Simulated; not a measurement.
An input (plane waves, PAW) for LuBi (WC-type structure) that has something wrong with it:

```yaml
crystal:
  lattice:
    - [4.270079586506, 2.886750019774e-11, 0.0]
    - [-2.135039793278, 3.697997398081, 0.0]
    - [0.0, 0.0, 3.9080641784]
  atoms:
    - { symbol: Lu, position: [-2.775557561563e-17, 0.0, 0.0] }
    - { symbol: Bi, position: [0.6666666666667, 0.3333333333333, 0.5] }
basis:
  ecutwfc: 500
  ecutrho_ratio: 4
kpoints:
  mp_grid: { grid: [10, 10, 10] }
hamiltonian:
  xc: r2scan
scf:
  max_iter: 50
output:
  forces: true
  stress: true
```

Launched as:
```sh
dft run input.yaml --threads 2 --pin off --max-ram 2662MiB --backend cpu --events-out ev --progress --plain --runs-dir out
```

What is wrong with it?

No occupation method. Against the sound input: scf.occupations: {"method": "gaussian", "width": 0.05} → null (the cap on iterations is only a precaution).

What the program printed:

```
Error: YAML parse error: `scf.occupations.method` is required: fixed only where the cell keeps a band gap throughout the run, explicit beside scf.occupations.values (under evaluate: without them), else a smearing such as fermi_dirac (scf.occupations.width is optional; its entry in the input reference gives the default)
```

The input was refused before any iteration. It ran for 0.02 s on 2 threads of Arm Neoverse V2 (shared host), peak memory 0.022 GiB. The run before the change (r²SCAN, 500 eV, 10×10×10 mesh) gave:

```tsv
run	P (GPa)	gap on the mesh (eV)	cell moment (μB)	largest force component (eV/Å)
sound	0.0	metal	–	0.000
```

This is a trial structure: such lanthanide and actinide compounds mostly take the rock-salt structure.
